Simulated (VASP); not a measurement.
# CuCl in VASP 6.6.1, single-point calculation

INCAR

```
LASPH = .TRUE.
LCHARG = .FALSE.
ALGO = Normal
PREC = Accurate
NSW = 0
MAXMIX = 5
EDIFF = 1E-7
ISIF = 2
IBRION = -1
LWAVE = .FALSE.
NBANDS = 16
ENCUT = 520
METAGGA = R2SCAN
LREAL = .FALSE.
SIGMA = 0.01
NELM = 120
ISMEAR = 0
```

KPOINTS

```
KPOINTS created by Atomic Simulation Environment
0
Monkhorst-Pack
8 8 8
0 0 0
```

POSCAR

```
Cu Cl
 1.0000000000000000
    -0.0000000000000000    2.5407719085678253    2.5407719085678253
     2.5407719085678253   -0.0000000000000000    2.5407719085678253
     2.5407719085678253    2.5407719085678253    0.0000000000000000
 Cu  Cl
   1   1
Cartesian
  0.0000000000000000  0.0000000000000000  0.0000000000000000
  2.5407719085678249  2.5407719085678249  2.5407719085678249
```

The recommended PBE PAW datasets give the neutral cell 18 valence electrons.

Command

```
mpirun -np 1 vasp_std
```

Task: Predict the outcome of this run.

Result: It converged. Results: gap between bands v and c on the k mesh 1.17 eV; least direct gap on the k mesh 2.35 eV; pressure 0.0 GPa. Band v is the last that the valence electrons fill when counted band by band, and c is the next.

OSZICAR

```
N       E                     dE             d eps       ncg     rms          rms(c)
DAV:   1     0.978024083302E+02    0.97802E+02   -0.87041E+03  1976   0.150E+03
DAV:   2    -0.130396719030E+02   -0.11084E+03   -0.10106E+03  2136   0.279E+02
DAV:   3    -0.211935709279E+02   -0.81539E+01   -0.79819E+01  2512   0.772E+01
DAV:   4    -0.213545614176E+02   -0.16099E+00   -0.16086E+00  2240   0.102E+01
DAV:   5    -0.213595492239E+02   -0.49878E-02   -0.49875E-02  2800   0.200E+00    0.847E+00
DAV:   6    -0.179373685368E+02    0.34222E+01   -0.44211E+00  1928   0.452E+01    0.436E+00
DAV:   7    -0.176886314646E+02    0.24874E+00   -0.78610E-01  2056   0.232E+01    0.253E+00
DAV:   8    -0.176984292605E+02   -0.97978E-02   -0.21099E-01  2128   0.966E+00    0.121E+00
DAV:   9    -0.176906502092E+02    0.77791E-02   -0.38383E-02  2608   0.500E+00    0.110E-01
DAV:  10    -0.176905658732E+02    0.84336E-04   -0.18091E-03  2368   0.421E-01    0.886E-02
DAV:  11    -0.176905191531E+02    0.46720E-04   -0.23240E-04  3192   0.312E-01    0.304E-02
DAV:  12    -0.176905177164E+02    0.14366E-05   -0.68212E-05  2648   0.152E-01    0.158E-02
DAV:  13    -0.176905192700E+02   -0.15536E-05   -0.54956E-06  2768   0.646E-02    0.731E-03
DAV:  14    -0.176905202534E+02   -0.98342E-06   -0.20705E-06  2752   0.171E-02    0.317E-03
DAV:  15    -0.176905203752E+02   -0.12178E-06   -0.73579E-08  1800   0.368E-03    0.101E-03
DAV:  16    -0.176905203660E+02    0.92125E-08   -0.37752E-08  1104   0.241E-03
   1 F= -.17690520E+02 E0= -.17690520E+02  d E =-.226469E-62
```

Standard output (part)

```
POSCAR found type information on POSCAR CuCl
 POSCAR found :  2 types and       2 ions
 LDA part: xc-table for (None), standard interpolation
 POSCAR, INCAR and KPOINTS ok, starting setup
 WAVECAR not read
 entering main loop
```

The shifted mesh misses Γ, so a band edge there is missed.

On sound settings r²SCAN gives a gap of 0.88 eV on its mesh and a pressure of 0.0 GPa for the intended cell.

The VASP run behind this (2 atoms in its input) took 1.8 min of wall time on one MPI rank of Intel Xeon Platinum 8488C. The host was shared, so the time is rough.
